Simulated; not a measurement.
# Two states of NiF$_{2}$

```
CELL_PARAMETERS angstrom
4.76681 0.00000 0.00000
0.00000 4.76681 0.00000
0.00000 0.00000 3.13347
ATOMIC_POSITIONS crystal
Ni 0.00000 0.00000 0.00000
Ni 0.50000 0.50000 0.50000
F 0.30400 0.30400 0.00000
F 0.69600 0.69600 0.00000
F 0.80400 0.19600 0.50000
F 0.19600 0.80400 0.50000
```

The numbers come from plane-wave PAW DFT: PBE, with U_eff = 5.7 eV on Ni d (all-electron-ortho-atomic projectors), 420 eV, 5×5×8 Γ-centred k points, fermi-dirac occupations (width 0.0158 eV). Nothing was relaxed.

State A: Ni1 down, Ni2 up (collinear spin). State B: Ni1 up, Ni2 up (collinear spin).

Q: Compare the two self-consistent states.

A: State A is lower by 5.9 meV an atom at zero smearing.

```csv
state,free energy (meV/atom),largest moment in a small sphere (μB),net moment (μB/cell),gap on mesh (eV),pressure (GPa),largest force (eV/Å)
A,0.0,1.76,0.00,4.88,-0.7,0.00
B,5.9,1.77,4.00,4.48,-0.4,0.02
```

Origin: a known structure type with other elements, at an estimated volume, so it need not be a known compound. Caveats: gaps of Fe, Co and Ni magnets come out low on these datasets; an odd or shifted mesh can miss the band edges, so this level's true gap may be smaller.

Run times: of two timed runs behind this (inputs of 6 atoms), the shorter needed 79 s of wall time and the longer 93 s, on one thread (processor not recorded). The program was a development build.
